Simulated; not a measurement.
# A N vacancy in wurtzite GaN, 95 atoms, charge +3

All numbers come from an electronic-structure code (PAW, plane waves, no spin–orbit coupling) at the single k point (¼, ¼, ¼) without its symmetry partners. The atoms were relaxed with PBEsol in a fixed cell; other functionals are single points on those atoms unless said otherwise. The valence top and gap of the host come from its small cell on a dense mesh, with the band extrema sought between the mesh points, lined up by the mean potential, PBEsol gap 1.87 eV, HSE06 gap 3.19 eV. The charge correction uses an assumed dielectric constant of 9.5.

Cell: a = 9.548 Å, b = 11.025 Å, c = 10.371 Å, α = 90.00°, β = 90.00°, γ = 90.00°.

Nearest atoms after relaxation, from the placed atom (for vacancies from the middle of the vacant sites): Ga at 2.33 Å, Ga at 2.33 Å, Ga at 2.34 Å, Ga at 2.39 Å, N at 3.17 Å, N at 3.18 Å, N at 3.19 Å, N at 3.19 Å.

Chemical potentials μ are those of reference phases of the elements at zero temperature by the same functional (the usual solids, diamond for C, grey Sn, and the molecules H2, N2, O2, F2, Cl2, Br2 and S8).

```csv
functional,E(defect) − E(host) − Σ nμ + q·E_VBM (eV),monopole (eV),alignment (eV),formation energy at E_F = VBM (eV),moment (μB),"wall time, shared host"
PBEsol,1.09,1.87,-0.67,2.29,0 (no spin),40 s on NVIDIA H100 (relaxation)
```

Task: Estimate the formation energy and moment that HSE06 gives on these atoms.

Result: 0.29 eV at E_F = VBM (-0.98 eV before the monopole term 1.87 eV and the alignment -0.60 eV), moment 0 (no spin).

HSE06 one-electron levels near the gap (the ten most localised at most), from the host's valence top, not corrected for the charge's images:

```tsv
level (eV)	spin	filling	atoms sharing it	element of the atom with most weight
-0.11	both	2.00	48.8	spread
-0.02	both	2.00	48.0	spread
2.19	both	0.00	11.8	Ga
```

All elements are taken at their own reference at once; growth conditions shift these energies, within the limits that competing phases set.

One k point and a cell of this size can leave errors of several tenths of an eV in such numbers.
